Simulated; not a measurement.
**A sheet of PbSiCl2 under strain**

A free-standing layer, 4 atoms in a cell of 4.567 × 4.567 Å at 120° (chair type), 5.25 Å between its outer nuclei, built from a prototype, its stability not tested in these runs. The program: PBE+D3(BJ), PAW, 420 eV, 12×12×1 mesh. It is strained by x per cent equally along both axes, atoms relaxed; y is the tensile stress along x per length. The small cell can't ripple, as a free sheet would under compression.

| x (%) | y (N/m) | vacuum level over E_F (eV) |
| --- | --- | --- |
| -4.0 | ? | ? |
| -2.0 | -0.67 | 5.23 |
| 0.0 | 0.00 | 5.29 |
| 2.0 | 0.51 | 5.33 |
| 4.0 | 0.82 | 5.34 |
| 7.0 | 1.08 | 5.32 |

Q: Fit y = c1 x + c2 x² to the other rows, give the stiffness, and predict the missing row.

A: Least squares on the rows shown. y = 0.2896 x − 0.01952 x². The stiffness C11 + C12 is 100 c1 = 29 N/m. At x = -4.0 the fit asked for gives -1.47 N/m. The run gave -1.52 N/m, so the fit is 0.05 N/m too high, a small miss on the scale of the series. The form still works here, 22 % of the fitted range beyond its end.

In the withheld run the vacuum level lies 5.13 eV over E_F. Spin–orbit coupling is left out, which can shift energies with elements as heavy as these.

Wall times with 4 atoms in the input, where recorded: PBE+D3(BJ) relaxation (5 runs), 89 s to 2.1 min each; PBE+D3(BJ) cell relaxation, 2.7 min. They ran on one thread (processor not recorded). This isn't a like-for-like benchmark. The program was a development build.
